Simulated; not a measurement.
Start of a relaxation of Si2As:

Space group P6_3/mmc (No. 194). a = 4.815 Å, b = 4.815 Å, c = 6.003 Å, α = 90.00°, β = 90.00°, γ = 120.00°
| atom | site | symmetry | x | y | z |
| --- | --- | --- | --- | --- | --- |
| Si | 2a | -3m. | 0.0000 | 0.0000 | 0.0000 |
| Si | 2d | -6m2 | 0.6667 | 0.3333 | 0.2500 |
| As | 2c | -6m2 | 0.3333 | 0.6667 | 0.2500 |

Theory: DFT PBE, scalar-relativistic, plane waves, PAW. Cutoff 420 eV, Gaussian smearing, Γ-centred meshes. Cell and atoms relax first on a coarse mesh and then on a finer one. In between, the cell is made exact in the group found at 0.06 Å. In metals the finer mesh still leaves noise of several meV/atom or more. The steps can't lower the symmetry of their start. No spin polarisation.

A guess keeps its type if space group and coordination stay and the shape of the cell changes little (axis ratios within about 15 %, angles within 6°); the volume may change.

Problem. Does it keep its structure type, or change into something else?

Solution. It keeps its type. The symmetry stays P6_3/mmc (No. 194). The end has the Ni2In type. The volume per atom shrinks by 16.7 %, from 20.1 to 16.7 Å³. The shortest distance goes from 2.78 Å (Si–As) to 2.63 Å (Si–As and Si–Si). The ratio c/a of the conventional cell changes by a factor of 0.90. Counting neighbours within 15 % of an atom's shortest distance, the start has As 11, Si 11/14 and the end As 11, Si 11/14.

Formation energies are uncorrected and refer to the elements' standard structures at the same level.

Problem. At what energy does it end?

Solution. +0.54 eV/atom. The separate elements lie lower, so it is unstable against them.

The last run used a 12×12×8 mesh (in the run's order of axes) for its 6-atom cell and Gaussian smearing of 0.10 eV. The reference form of As is held partly by dispersion forces, which this level lacks. Symmetry constrained the relaxation, so the result can be a saddle point. Another cell of Si2As relaxed alike, in P4/nmm, lies 114 meV/atom lower, so this cell isn't the stable form at this level.

In counts of neighbours, a slash parts the counts of unlike sites.

Wall-clock times with 6 atoms in the input, where recorded: PBE single point, 2.1 s; PBE cell relaxation (3 runs), 12 s to 2.1 min each. They ran on one thread of Intel Xeon 6975P-C (Granite Rapids). Launch command: `dft run input.yaml --threads 1 --pin off --max-ram 2560MiB --backend cpu --events-out ev --progress --plain --runs-dir out`. The times give a sense of scale, and aren't a controlled comparison. The hosts were shared with other jobs. The program was a development build.
